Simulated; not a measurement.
## BeH2 (P6_5) at 2 levels of theory

One geometry, relaxed with PBE; plane waves with PAW potentials, scalar-relativistic. No spin polarisation. Gaps are the least over mesh and band path; pressure is positive in compression.

```yaml
crystal:
  lattice:
    - [6.74950, 0.00000, 0.00000]
    - [-3.37475, 5.84524, 0.00000]
    - [0.00000, 0.00000, 4.15585]
  atoms:
    - { symbol: Be, position: [0.61147, 0.00604, 0.99372] }
    - { symbol: Be, position: [0.99396, 0.60543, 0.66038] }
    - { symbol: Be, position: [0.39457, 0.38853, 0.32705] }
    - { symbol: Be, position: [0.38853, 0.99396, 0.49372] }
    - { symbol: Be, position: [0.00604, 0.39457, 0.16038] }
    - { symbol: Be, position: [0.60543, 0.61147, 0.82705] }
    - { symbol: H, position: [0.48229, 0.07837, 0.80435] }
    - { symbol: H, position: [0.51771, 0.92163, 0.30435] }
    - { symbol: H, position: [0.83920, 0.19358, 0.00154] }
    - { symbol: H, position: [0.64561, 0.83920, 0.83487] }
    - { symbol: H, position: [0.16080, 0.80642, 0.50154] }
    - { symbol: H, position: [0.92163, 0.40392, 0.47102] }
    - { symbol: H, position: [0.07837, 0.59608, 0.97102] }
    - { symbol: H, position: [0.80642, 0.64561, 0.66820] }
    - { symbol: H, position: [0.35439, 0.16080, 0.33487] }
    - { symbol: H, position: [0.19358, 0.35439, 0.16820] }
    - { symbol: H, position: [0.59608, 0.51771, 0.13769] }
    - { symbol: H, position: [0.40392, 0.48229, 0.63769] }
```

```json
{"level": "PBE", "cutoff (eV)": "420", "k mesh": "6×6×6", "gap (eV)": "6.04", "pressure (GPa)": "0.0"}
```

What comes out on the same cell with r2SCAN?

| level | cutoff (eV) | k mesh | gap (eV) | pressure (GPa) |
| --- | --- | --- | --- | --- |
| r2SCAN | 500 | 6×6×6 | 6.46 | -0.7 |

Another cell of BeH2 relaxed alike, in Cc, lies 36 meV/atom lower, so this cell isn't the stable form at this level.

The cell was found from a structure generator's guess, not taken from experiment.

Wall times with 18 atoms in the input, where recorded: PBE cell relaxation (2 runs), 60 to 65 s each; PBE single point, 2.6 min; r2SCAN single point, 4.4 min. They ran on one thread of Arm Neoverse V1 or Arm Neoverse V2. Launch command: `dft run input.yaml --threads 1 --pin off --max-ram 2560MiB --backend cpu --events-out ev --progress --plain --runs-dir out`. The times give a sense of scale, and aren't a controlled comparison. The hosts were shared, and the program was a development build.
